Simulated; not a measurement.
## Mg3ZnO4: balancing the decomposition

These are results of DFT PBE, scalar-relativistic, plane waves, PAW, not measurements. All cells share a 420 eV cutoff and Γ-centred k meshes spaced about 0.3 Å⁻¹ or finer (0.25 for metals, 2π included). No spin polarisation.

Energies over the elements count from the elements' standard structures at the same level (O₂ as a molecule), with no fitted energy shifts.

Temperature and zero-point effects are left out.

A trial structure of Mg3ZnO4 (reached from: Mg and Zn ordered on rock salt sites; relaxed: space group I4/mmm (No. 139), a = 4.271 Å, c = 8.560 Å) has a formation energy of -2.337 eV/atom. At its composition the lowest mixture among the elements and 18 reference phases computed alike (known compounds that weren't computed, and may change it: Mg21Zn25, Mg4Zn7) consists of these:

```json
{"phase": "MgO (Fm-3m)", "source": "Materials Project", "ΔE_f (eV/atom)": "-2.685"}
{"phase": "ZnO (P6_3mc)", "source": "Materials Project", "ΔE_f (eV/atom)": "-1.424"}
```

Question: Write the balanced decomposition and find its energy per atom, per formula unit and per mole of formula units.

Answer: Balancing Mg, Zn and O gives Mg3ZnO4 → 3 MgO + ZnO. The left side holds 8 atoms, and the products take 6/8 (MgO) and 2/8 (ZnO) of them. The mixture therefore lies at 6/8 × (-2.685) + 2/8 × (-1.424) = -2.370 eV/atom. The reaction energy is -2.370 − (-2.337) = -0.033 eV/atom. Times 8 atoms that is -0.264 eV per Mg3ZnO4, and times 96.485 it is -25 kJ per mole of Mg3ZnO4. Decomposition is downhill, so the trial structure is unstable against this mixture.
